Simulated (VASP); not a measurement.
Wanted: the native input for a VASP 6.6.1 run.

| Item | Value |
| --- | --- |
| Task | single point |
| Functional | PBE |
| Potentials or basis | VASP PAW PBE potentials, release 64 (Rb_sv, Cl) |
| Cutoff | 520 eV |
| k mesh | 4 × 4 × 4 |
| Occupations | gaussian, width 0.05 eV |
| Spin | no spin polarisation |
| Dipole correction | no |
| Further INCAR settings | ALGO = Fast; EDIFF = 1e-06; NBANDS = 15 |

The structure of RbCl lies in POSCAR:

```
RbCl
1.0
    0.0000000000      3.5897447470      3.5897447470
    3.5897447470      0.0000000000      3.5897447470
    3.5897447470      3.5897447470      0.0000000000
Rb Cl
1 1
Direct
    0.0000000000      0.0000000000      0.0000000000
    0.2500000000      0.2500000000      0.2500000000
```

Measurements of this composition are mostly on another form, of space group No. 225.

These files were run (other wordings do the same):

INCAR

```
ALGO = Fast
EDIFF = 1E-6
ENCUT = 520
GGA = PE
ISIF = 2
ISMEAR = 0
LASPH = True
LCHARG = True
LELF = True
LREAL = False
LVHAR = True
LWAVE = False
NBANDS = 15
NELM = 100
PREC = Accurate
SIGMA = 0.05
```

KPOINTS

```
k-points
0
Gamma
  4 4 4
```

Potentials or basis: VASP PAW PBE potentials, release 64 (Rb_sv, Cl).

Command:

```sh
$ cat potpaw_PBE.64/Rb_sv/POTCAR potpaw_PBE.64/Cl/POTCAR > POTCAR
$ mpirun -np 1 vasp_std > vasp.out
```

It gave:

```
Pressure               : 1.2 GPa
Band gap on the k mesh : 4.62 eV, indirect (least direct gap 4.80 eV)
```

Run time: 11 s on 1 thread of Intel(R) Xeon(R) 6975P-C (Granite Rapids) (shared host), peak memory 0.22 GiB.
